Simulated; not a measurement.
**Run, NbP**

Input file of the program:

```yaml
crystal:
  lattice:
    - [0.0, 2.57873492, 2.57873492]
    - [2.57873492, 0.0, 2.57873492]
    - [2.57873492, 2.57873492, 0.0]
  atoms:
    - { symbol: Nb, position: [0.0, 0.0, 0.0], spin: 1.0 }
    - { symbol: P, position: [0.5, 0.5, 0.5] }
kpoints:
  mp_grid: { grid: [8, 8, 8], shift: [0, 0, 0] }
  band_path:
    path:
      - [0.0, 0.0, 0.0]
      - [0.5, 0.0, 0.5]
      - [0.625, 0.25, 0.625]
      - [0.375, 0.375, 0.75]
      - [0.0, 0.0, 0.0]
      - [0.5, 0.5, 0.5]
      - [0.5, 0.25, 0.75]
      - [0.5, 0.0, 0.5]
    npoints: 8
magnetization:
  spin_polarized: true
scf:
  occupations: { method: fermi_dirac }
  lower_state_search: "off"
  max_iter: 200
hamiltonian:
  pseudopotentials: { kind: paw }
  xc: pbe
  hubbard:
    projectors: all-electron-ortho-atomic
    sites: [{ species: Nb, l: d, u_eff: 1.52 }]
basis:
  ecutwfc: 420
  fft_grid_basis: typed
output:
  forces: true
  stress: true
  eigenvalues: true
  bader: true
  populations: true
  elf: true
  write_potential: true
  volumetric_format: npy
  dos:
    e_range: [-12, 8]
    de: 0.05
    projected: { site_lists: { Nb: [Nb], P: [P] } }
checkpoint:
  read: saved_state
```

The run starts from an earlier solution of this cell. The state carries no moments; the state need not be the lowest.

Output (shortened):

```
SCF iter   1: F=—  Δρ=3.77e-3  dr2=1.76e-4  dr2_m=4.06e-3  M=0.248 μB ∫|m|=0.306 μB
SCF iter   2: F=—  Δρ=3.21e-3  dr2=1.09e-4  dr2_m=3.02e-3  M=0.227 μB ∫|m|=0.282 μB
SCF iter   3: F=—  Δρ=2.71e-3  dr2=6.17e-6  dr2_m=2.28e-3  M=0.209 μB ∫|m|=0.259 μB
SCF iter   4: F=—  Δρ=2.40e-3  dr2=3.48e-6  dr2_m=1.77e-3  M=0.193 μB ∫|m|=0.239 μB
SCF iter   5: F=—  Δρ=2.12e-3  dr2=2.73e-7  dr2_m=1.39e-3  M=0.178 μB ∫|m|=0.221 μB
SCF iter   6: F=—  Δρ=1.90e-3  dr2=7.35e-7  dr2_m=1.12e-3  M=0.164 μB ∫|m|=0.204 μB
SCF iter   7: F=—  Δρ=1.73e-3  dr2=2.18e-6  dr2_m=9.07e-4  M=0.152 μB ∫|m|=0.189 μB
SCF iter   8: F=—  Δρ=1.58e-3  dr2=4.58e-6  dr2_m=7.43e-4  M=0.140 μB ∫|m|=0.174 μB
SCF iter   9: F=—  Δρ=1.46e-3  dr2=1.01e-5  dr2_m=6.14e-4  M=0.130 μB ∫|m|=0.161 μB
SCF iter  10: F=—  Δρ=1.31e-3  dr2=3.48e-6  dr2_m=5.10e-4  M=0.120 μB ∫|m|=0.149 μB
SCF iter  11: F=—  Δρ=1.23e-3  dr2=1.19e-5  dr2_m=4.26e-4  M=0.111 μB ∫|m|=0.138 μB
SCF iter  12: F=—  Δρ=1.11e-3  dr2=5.44e-6  dr2_m=3.57e-4  M=0.103 μB ∫|m|=0.128 μB
SCF iter  13: F=—  Δρ=7.73e-4  dr2=1.57e-6  dr2_m=1.78e-4  M=0.075 μB ∫|m|=0.092 μB
SCF iter  14: F=—  Δρ=2.25e-4  dr2=7.20e-7  dr2_m=1.44e-5  M=0.021 μB ∫|m|=0.026 μB
SCF iter  15: F=—  Δρ=4.87e-5  dr2=2.10e-7  dr2_m=2.91e-7  M=-0.001 μB ∫|m|=0.001 μB
SCF iter  16: F=-5307.3657 eV  Δρ=1.01e-5  dr2=3.34e-8  dr2_m=2.03e-8  M=-0.000 μB ∫|m|=0.000 μB
SCF iter  17: F=-5307.3657 eV  Δρ=3.29e-6  dr2=1.15e-9  dr2_m=1.16e-9  M=-0.000 μB ∫|m|=0.000 μB
SCF iter  18: F=-5307.3657 eV  Δρ=8.59e-7  dr2=1.56e-10  dr2_m=1.16e-10  M=0.000 μB ∫|m|=0.000 μB
SCF iter  19: F=-5307.3657 eV  Δρ=1.32e-7  dr2=5.91e-12  dr2_m=1.30e-12  M=-0.000 μB ∫|m|=0.000 μB
Magnetization:  0.0000 μB (9.0000 up, 9.0000 down)
Absolute magnetization: 0.0000 μB (∫|ρ↑−ρ↓|, with the PAW one-centre terms)
Spin contamination: 0.0000 ħ² per cell (⟨S²⟩ above its minimum at these occupations)
Per-site moments (μB) at R_I (Å): [(-4.339e-6, 1.0637), (3.471e-7, 1.0637)]
Free energy (F): -5307.3657 eV
Harris-Foulkes:  -5307.3657 eV  (|F-HF|=1.82e-12)
Internal energy: -5307.3144 eV  (E = F + TS)
E sigma→0 (E₀):  -5307.3401 eV
Entropy (-TS):   -0.0513 eV (-25.656 meV/atom)
Fermi energy:    14.7289 eV
--- Per-component energies (eV) ---
  E_band       = -91.1078
  E_kinetic    = 464.1355
  E_local      = -894.3851  (includes V_loc(G=0)·N_el)
  E_nonlocal   = 153.2966
  E_hartree    = 286.9567
  E_xc         = -237.1797
  E_vxc        = -273.9778  (∫ρ·V_xc dr)
  E_hubbard    = 1.8653  (on-site DFT+U / exact-exchange correction)
  E_vhub       = 0.4326  (the Hubbard potential's part of the band-sum identity)
  E_paw        = -3642.5493  (= ΣΔE_a)
  E_vpaw       = -114.5230  (= ΣTr[D̂ρ^β])
  E_aug_tail   = 0.0000  (compensation charges beyond the density's cutoff)
  E_ewald      = -1439.4544
  E_smearing   = -0.0513  (= −TS)
--- Stress (GPa, compression-positive) ---
       -6.9166       0.0000       0.0000
        0.0000      -6.9166       0.0000
        0.0000       0.0000      -6.9166
  P = ⅓ Tr σ = -6.9166 GPa (-69.166 kbar)
--- Löwdin populations: 2 sites ---
  site symbol       q [e]    m [muB]
     0     Nb     12.7953     0.0000
     1      P      5.0964     0.0000
  spilling = 0.0060 (of n_electrons = 18.0000)
--- Bader charges: 2 sites ---
  site symbol  charge [e]  shift [e]    m [muB]
     0     Nb      1.3353     0.0017     0.0000
     1      P     -1.3353     0.0017     0.0000
```

Origin: a known structure type with other elements, at an estimated volume, so it need not be a known compound.

Run time: the run behind this (2 atoms in its input) took 18 s of wall time on one thread (processor not recorded). The program was a development build.
